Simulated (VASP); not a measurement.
# BP: equation of state in MP2

BP, F-43m (no. 216), 2 atoms in the cell. HF, MP2 total energies; PAW potentials P_GW, B_GW (PBE set).

k mesh of the Hartree-Fock energy: 4 × 4 × 4; Volumes (share of the given one): 0.92, 0.96, 1, 1.04, 1.08; Algorithm: Laplace-transformed MP2.

## Input

INCAR.step1:
```
ISMEAR   = 0              # smearing method
SIGMA    = 0.01           # smearing width, eV
EDIFF    = 1E-7           # SCF threshold, eV
PREC     = Accurate       # precision mode
LASPH    = True           # aspherical terms in the spheres
LREAL    = False          # projectors in reciprocal space
LCHARG   = False          # write CHGCAR
ENCUT    = 350            # plane-wave cutoff, eV
GGA      = PE             # functional
LWAVE    = True           # write WAVECAR
ALGO     = Normal         # electronic algorithm
```

INCAR.step2, as INCAR.step1 but for:
```
- EDIFF = 1E-7
- LWAVE = True
- ALGO = Normal
+ EDIFF = 1E-6
+ LHFCALC = True
+ AEXX = 1.0
+ ALDAC = 0.0
+ AGGAC = 0.0
+ HFRCUT = -1
+ PRECFOCK = Fast
+ ALGO = All
+ LWAVE = False
+ KPAR = 8
```

INCAR.step3:
```
ISMEAR   = 0              # smearing method
SIGMA    = 0.01           # smearing width, eV
EDIFF    = 1E-6           # SCF threshold, eV
PREC     = Accurate       # precision mode
LASPH    = True           # aspherical terms in the spheres
LREAL    = False          # projectors in reciprocal space
LCHARG   = False          # write CHGCAR
ENCUT    = 350            # plane-wave cutoff, eV
GGA      = PE             # functional
LWAVE    = True           # write WAVECAR
ALGO     = Normal         # electronic algorithm
```

INCAR.step4, as INCAR.step3 but for:
```
- EDIFF = 1E-6
- ALGO = Normal
+ EDIFF = 1E-7
+ LHFCALC = True
+ AEXX = 1.0
+ ALDAC = 0.0
+ AGGAC = 0.0
+ HFRCUT = -1
+ PRECFOCK = Fast
+ LORBITALREAL = True
+ ALGO = All
```

INCAR.step5, as INCAR.step4 but for:
```
- EDIFF = 1E-7
- ALGO = All
+ EDIFF = 1E-8
+ ALGO = Exact
+ NELM = 1
+ NBANDS = 331
```

INCAR.step6, as INCAR.step5 but for:
```
- HFRCUT = -1
- ALGO = Exact
- NELM = 1
- NBANDS = 331
- LWAVE = True
+ ALGO = ACFDTRK
+ NOMEGA = 6
+ LMP2LT = True
+ KPAR = 4
+ NBANDS = 336
+ LWAVE = False
```

INCAR.step11, as INCAR.step6 but for:
```
- ALGO = ACFDTRK
- NOMEGA = 6
- LMP2LT = True
- KPAR = 4
- NBANDS = 336
- LWAVE = False
+ HFRCUT = -1
+ ALGO = Exact
+ NELM = 1
+ NBANDS = 347
+ LWAVE = True
```

INCAR.step12, as INCAR.step11 but for:
```
- HFRCUT = -1
- ALGO = Exact
- NELM = 1
- NBANDS = 347
- LWAVE = True
+ ALGO = ACFDTRK
+ NOMEGA = 6
+ LMP2LT = True
+ KPAR = 4
+ NBANDS = 352
+ LWAVE = False
```

INCAR.step17, as INCAR.step12 but for:
```
- ALGO = ACFDTRK
- NOMEGA = 6
- LMP2LT = True
- KPAR = 4
- NBANDS = 352
- LWAVE = False
+ HFRCUT = -1
+ ALGO = Exact
+ NELM = 1
+ NBANDS = 353
+ LWAVE = True
```

INCAR.step18, as INCAR.step17 but for:
```
- HFRCUT = -1
- ALGO = Exact
- NELM = 1
- NBANDS = 353
- LWAVE = True
+ ALGO = ACFDTRK
+ NOMEGA = 6
+ LMP2LT = True
+ KPAR = 4
+ NBANDS = 360
+ LWAVE = False
```

INCAR.step23, as INCAR.step18 but for:
```
- ALGO = ACFDTRK
- NOMEGA = 6
- LMP2LT = True
- KPAR = 4
- NBANDS = 360
- LWAVE = False
+ HFRCUT = -1
+ ALGO = Exact
+ NELM = 1
+ NBANDS = 365
+ LWAVE = True
```

INCAR.step24, as INCAR.step23 but for:
```
- HFRCUT = -1
- ALGO = Exact
- NELM = 1
- NBANDS = 365
- LWAVE = True
+ ALGO = ACFDTRK
+ NOMEGA = 6
+ LMP2LT = True
+ KPAR = 4
+ NBANDS = 368
+ LWAVE = False
```

INCAR.step29, as INCAR.step24 but for:
```
- ALGO = ACFDTRK
- NOMEGA = 6
- LMP2LT = True
- KPAR = 4
- NBANDS = 368
- LWAVE = False
+ HFRCUT = -1
+ ALGO = Exact
+ NELM = 1
+ NBANDS = 383
+ LWAVE = True
```

INCAR.step30, as INCAR.step29 but for:
```
- HFRCUT = -1
- ALGO = Exact
- NELM = 1
- NBANDS = 383
- LWAVE = True
+ ALGO = ACFDTRK
+ NOMEGA = 6
+ LMP2LT = True
+ KPAR = 4
+ NBANDS = 384
+ LWAVE = False
```

KPOINTS.step1:
```
k-points
0
Gamma
  4 4 4
```

KPOINTS.step3:
```
k-points
0
Gamma
  3 3 3
```

POSCAR.step1:
```
BP
1.0
    0.0000000000      2.2068040467      2.2068040467
    2.2068040467      0.0000000000      2.2068040467
    2.2068040467      2.2068040467      0.0000000000
P B
1 1
Direct
    0.7500000000      0.7500000000      0.7500000000
    0.0000000000      0.0000000000      0.0000000000
```

POSCAR.step7:
```
BP
1.0
    0.0000000000      2.2383340787      2.2383340787
    2.2383340787      0.0000000000      2.2383340787
    2.2383340787      2.2383340787      0.0000000000
P B
1 1
Direct
    0.7500000000      0.7500000000      0.7500000000
    0.0000000000      0.0000000000      0.0000000000
```

POSCAR.step13:
```
BP
1.0
    0.0000000000      2.2690000000      2.2690000000
    2.2690000000      0.0000000000      2.2690000000
    2.2690000000      2.2690000000      0.0000000000
P B
1 1
Direct
    0.7500000000      0.7500000000      0.7500000000
    0.0000000000      0.0000000000      0.0000000000
```

POSCAR.step19:
```
BP
1.0
    0.0000000000      2.2988586873      2.2988586873
    2.2988586873      0.0000000000      2.2988586873
    2.2988586873      2.2988586873      0.0000000000
P B
1 1
Direct
    0.7500000000      0.7500000000      0.7500000000
    0.0000000000      0.0000000000      0.0000000000
```

POSCAR.step25:
```
BP
1.0
    0.0000000000      2.3279612538      2.3279612538
    2.3279612538      0.0000000000      2.3279612538
    2.3279612538      2.3279612538      0.0000000000
P B
1 1
Direct
    0.7500000000      0.7500000000      0.7500000000
    0.0000000000      0.0000000000      0.0000000000
```

Commands (each step's output is kept before the next begins):
```
cat potpaw_PBE.64/P_GW/POTCAR potpaw_PBE.64/B_GW/POTCAR > POTCAR
cp INCAR.step1 INCAR
cp KPOINTS.step1 KPOINTS
cp POSCAR.step1 POSCAR
mpirun -np 8 vasp_std > vasp.out
cp INCAR.step2 INCAR
mpirun -np 8 vasp_std > vasp.out
rm WAVECAR CHG
cp INCAR.step3 INCAR
cp KPOINTS.step3 KPOINTS
mpirun -np 8 vasp_std > vasp.out
cp INCAR.step4 INCAR
mpirun -np 8 vasp_std > vasp.out
cp INCAR.step5 INCAR
mpirun -np 8 vasp_std > vasp.out
cp INCAR.step6 INCAR
mpirun -np 8 vasp_std > vasp.out
rm WAVECAR CHG
cp INCAR.step1 INCAR
cp KPOINTS.step1 KPOINTS
cp POSCAR.step7 POSCAR
mpirun -np 8 vasp_std > vasp.out
cp INCAR.step2 INCAR
mpirun -np 8 vasp_std > vasp.out
rm WAVECAR CHG
cp INCAR.step3 INCAR
cp KPOINTS.step3 KPOINTS
mpirun -np 8 vasp_std > vasp.out
cp INCAR.step4 INCAR
mpirun -np 8 vasp_std > vasp.out
cp INCAR.step11 INCAR
mpirun -np 8 vasp_std > vasp.out
cp INCAR.step12 INCAR
mpirun -np 8 vasp_std > vasp.out
rm WAVECAR CHG
cp INCAR.step1 INCAR
cp KPOINTS.step1 KPOINTS
cp POSCAR.step13 POSCAR
mpirun -np 8 vasp_std > vasp.out
cp INCAR.step2 INCAR
mpirun -np 8 vasp_std > vasp.out
rm WAVECAR CHG
cp INCAR.step3 INCAR
cp KPOINTS.step3 KPOINTS
mpirun -np 8 vasp_std > vasp.out
cp INCAR.step4 INCAR
mpirun -np 8 vasp_std > vasp.out
cp INCAR.step17 INCAR
mpirun -np 8 vasp_std > vasp.out
cp INCAR.step18 INCAR
mpirun -np 8 vasp_std > vasp.out
rm WAVECAR CHG
cp INCAR.step1 INCAR
cp KPOINTS.step1 KPOINTS
cp POSCAR.step19 POSCAR
mpirun -np 8 vasp_std > vasp.out
cp INCAR.step2 INCAR
mpirun -np 8 vasp_std > vasp.out
rm WAVECAR CHG
cp INCAR.step3 INCAR
cp KPOINTS.step3 KPOINTS
mpirun -np 8 vasp_std > vasp.out
cp INCAR.step4 INCAR
mpirun -np 8 vasp_std > vasp.out
cp INCAR.step23 INCAR
mpirun -np 8 vasp_std > vasp.out
cp INCAR.step24 INCAR
mpirun -np 8 vasp_std > vasp.out
rm WAVECAR CHG
cp INCAR.step1 INCAR
cp KPOINTS.step1 KPOINTS
cp POSCAR.step25 POSCAR
mpirun -np 8 vasp_std > vasp.out
cp INCAR.step2 INCAR
mpirun -np 8 vasp_std > vasp.out
rm WAVECAR CHG
cp INCAR.step3 INCAR
cp KPOINTS.step3 KPOINTS
mpirun -np 8 vasp_std > vasp.out
cp INCAR.step4 INCAR
mpirun -np 8 vasp_std > vasp.out
cp INCAR.step29 INCAR
mpirun -np 8 vasp_std > vasp.out
cp INCAR.step30 INCAR
mpirun -np 8 vasp_std > vasp.out
```

## Result

- MP2 volume at rest (Å³/atom): 11.57
- MP2 bulk modulus (GPa): 174
- PBE volume at rest (Å³/atom): 11.85
- PBE bulk modulus (GPa): 161
- Hartree-Fock volume at rest (Å³/atom): 12.05
- Hartree-Fock bulk modulus (GPa): 176

Energy against volume (meV/atom, each curve from its lowest point):

| Volume (Å³/atom) | PBE | Hartree-Fock | MP2 total |
|---|---|---|---|
| 10.75 | 59 | 91 | 35.2 |
| 11.21 | 17.4 | 34.9 | 5.2 |
| 11.68 | 0 | 6.1 | 0 |
| 12.15 | 2.4 | 0 | 13.6 |
| 12.62 | 21.3 | 13.3 | 43.4 |

Limits: The MP2 correlation energy is summed on a 3×3×3 mesh only, so its volume and modulus aren't fully converged.

VASP 6.6.1 took 2486 s on 8 cores (Intel Xeon Platinum 8488C (Sapphire Rapids)), a shared host.
